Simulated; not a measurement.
# GeH: the cost of one run

Program: an electronic-structure code. PAW datasets, plane waves. Values at 0 K without nuclear motion; spin polarisation is off, and the phase may be a hypothetical one.

## (1) Starting point

The unstrained cell was relaxed with r2SCAN; in each strained cell the atoms were relaxed again with r2SCAN. Names of k-points are those of the unstrained zone, where strain can split equivalent points. First state: +4.0 % equal strain in all in-plane directions.

The sheet's in-plane cell has a = 4.172 Å, b = 4.172 Å (γ = 120.0°), and its outermost atoms lie 3.76 Å apart along the normal. Ge has 1 H at 1.54 Å; H has 1 Ge at 1.54 Å.

As a file:

```
Ge H
1.0
     4.17229    0.00000    0.00000
    -2.08615    3.61331    0.00000
     0.00000    0.00000   31.37160
Ge H
2 2
Direct
  0.33333 0.66667 0.32960
  0.66667 0.33333 0.30792
  0.33333 0.66667 0.37864
  0.66667 0.33333 0.25888
```
The sheet repeats along a and b alone.

From earlier runs on the unstrained cell: PBE 1.22 eV, r2SCAN 1.55 eV, HSE06 1.97 eV; a = 4.012 Å.

## (2) +4.0 % equal strain in all in-plane directions: PBE

input.yaml reads:

```yaml
crystal:
  lattice:
    - [4.1722904079, 0.0, 0.0]
    - [-2.086145204, 3.6133094852, 0.0]
    - [0.0, 0.0, 31.3716]
  atoms:
    - { symbol: Ge, position: [0.3333333333, 0.6666666667, 0.3296001045] }
    - { symbol: Ge, position: [0.6666666667, 0.3333333333, 0.3079191805] }
    - { symbol: H, position: [0.3333333333, 0.6666666667, 0.378635574] }
    - { symbol: H, position: [0.6666666667, 0.3333333333, 0.258883711] }
  periodic: [true, true, false]
kpoints:
  mp_grid: { grid: [12, 12, 1] }
  band_path:
    path: [[0.0, 0.0, 0.0], [0.5, 0.0, 0.0], [0.3333333333, 0.3333333333, 0.0]]
    npoints: 1
hamiltonian:
  xc: pbe
scf:
  occupations: { method: fermi_dirac, width: 0.02 }
  n_extra_bands: 5
output:
  forces: true
  stress: true
  eigenvalues: true
```

Started as:

```
$ dft run input.yaml --threads 4 --pin off --max-ram 5529MiB --backend cpu --events-out ev --progress --plain --runs-dir out
```

What time and memory should one allow on 4 threads of INTEL XEON PLATINUM 8581C at 2.30GHz (Emerald Rapids), shared host?

About 2.5 s, with a peak of 0.84 GiB.
